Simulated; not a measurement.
# Two runs on MnN

The structure comes from a relaxation in the same program, started in the rocksalt type. Whether it is a known phase or the ground state wasn't checked. The listed cell was then made from it by scaling, straining or moving an atom.

First run: DFT, PBE, all-electron LAPW, scalar-relativistic.

Command: `dft run input.yaml --threads 1 --pin off --max-ram 3072MiB --backend cpu --events-out ev --progress --plain --runs-dir out` The run took about 27 s on 1 thread of a shared machine.

```yaml
crystal:
  lattice:
    - [0.0, 2.0256139519, 2.0256139519]
    - [2.0256139519, 0.0, 2.0256139519]
    - [2.0256139519, 2.0256139519, 0.0]
  atoms:
    - { symbol: Mn, position: [0.0, 0.0, 0.0], spin: 4.0 }
    - { symbol: "N", position: [0.5, 0.5, 0.5] }
magnetization:
  spin_polarized: true
kpoints:
  mp_grid: { grid: [14, 14, 14] }
scf:
  occupations: { method: fermi_dirac, width: 0.05 }
hamiltonian:
  xc: pbe
  pseudopotentials: { kind: all_electron, lapw: { basis_error: 0.00025 } }
output:
  forces: true
  stress: true
  eigenvalues: true
```

Result: converged; pressure 8.54 GPa; moment 2.63 μB; 10 SCF iterations.

The input is then changed:

```diff
@@ -12,5 +12,5 @@
   mp_grid: { grid: [14, 14, 14] }
 scf:
-  occupations: { method: fermi_dirac, width: 0.05 }
+  occupations: { method: methfessel_paxton, width: 0.15 }
 hamiltonian:
   xc: pbe
```

(1) What does the second run give?

## Answers

(1) It converged; energy at zero smearing 0.0 meV/atom from the first run; pressure 8.39 GPa; moment 2.63 μB; 12 SCF iterations.
